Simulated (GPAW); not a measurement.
Here is a GPAW 26.7.0 calculation.

run.py

```python
from ase import Atoms
from ase.dft.bandgap import bandgap
from ase.io import write
from gpaw import GPAW, PW
from gpaw.response.df import DielectricFunction

atoms = Atoms(['Ag', 'Au'],
              cell=[[0.0, 2.5664358214, 2.5664358214],
                    [2.5664358214, 0.0, 2.5664358214],
                    [2.5664358214, 2.5664358214, 0.0]],
              scaled_positions=[[0.5, 0.5, 0.5],
                                [0.0, 0.0, 0.0]],
              pbc=True)

calc = GPAW(mode=PW(450),
            xc='PBE',
            kpts={'size': (7, 7, 7), 'gamma': True},
            occupations={'name': 'fermi-dirac', 'width': 0.05},
            nbands=27,
            convergence={'density': 1e-06},
            maxiter=150,
            txt='gpaw.txt')
atoms.calc = calc
energy = atoms.get_potential_energy()
calc.write('gs.gpw')
write('result.traj', atoms)
print(f'Energy: {energy:.6f} eV')
print('Fermi level:', round(calc.get_fermi_level(), 4), 'eV')
print(f'Gap: {bandgap(calc)[0]:.4f} eV, direct: {bandgap(calc, direct=True)[0]:.4f} eV')

dense = calc.fixed_density(kpts={'size': (22, 22, 22), 'gamma': True},
                           nbands=40, convergence={'bands': 34, 'eigenstates': 1e-7},
                           update_fermi_level=True, txt='dense.txt')
dense.write('dense.gpw', mode='all')

df = DielectricFunction('dense.gpw', frequencies={'type': 'nonlinear', 'domega0': 0.05, 'omega2': 10},
                        eta=0.1, ecut=50, nbands=34, rate='eta', txt='df.txt')
for direction in ['x']:
    df.get_dielectric_function(xc='RPA', direction=direction, filename=f'df_{direction}.csv')
```

Potentials or basis: GPAW PAW data sets (gpaw-data 1.2.1), pw.

Launch:

```bash
$ OMP_NUM_THREADS=1 python run.py
```

(1) Estimate the band gap on the k mesh.

## Answers

(1) none (metal or under the smearing width).

Caveat: the intraband term hangs on this k mesh; the long-wavelength limit can be off by several per cent where d states take part; independent-particle spectra lack excitons.

The GPAW run behind this (2 atoms in its input) took 5.8 min of wall time on one thread of Arm Neoverse V1. The host was shared with other jobs.
